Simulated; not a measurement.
**A sheet of BAs under strain**

A free-standing layer, 2 atoms in a cell of 3.375 × 3.375 Å at 120° (honeycomb type), 0.00 Å between its outer nuclei, built from a prototype, its stability not tested in these runs. The program: PBE+D3(BJ), PAW, 420 eV, 12×12×1 mesh. It is strained by x per cent equally along both axes, atoms relaxed; y is the tensile stress along x per length. Symmetry keeps the layer flat. The small cell can't ripple, as a free sheet would under compression.

```tsv
x (%)	y (N/m)
-4.0	-8.13
-2.0	-3.64
0.0	0.00
2.0	2.92
4.0	5.23
7.0	?
```

**Question.** Fit y = c1 x + c2 x² to the other rows, give the stiffness, and predict the missing row.

**Answer.** Least squares on the rows shown. y = 1.664 x − 0.09059 x². The stiffness C11 + C12 is 100 c1 = 166 N/m. At x = 7.0 the fit asked for gives 7.21 N/m. The run gave 7.76 N/m, so the fit is 0.55 N/m too low, 3.5 % of the span of the series, against an rms of 0.04 N/m on the fitted rows. The row lies outside the fitted range. With a term in x³ added, a fit to the same known rows predicts 7.83 N/m, so most of the miss is curvature that the known rows already hold.

Wall time of the runs with 2 atoms in the input, where recorded: PBE+D3(BJ) relaxation (5 runs), 6.6 to 9.2 s each on one thread of Intel Xeon 6975P-C (Granite Rapids); PBE+D3(BJ) cell relaxation, 69 s on one thread of Intel Xeon at 2.5 GHz (Skylake/Cascade Lake). This isn't a like-for-like benchmark. The hosts were shared with other jobs. The program was a development build.
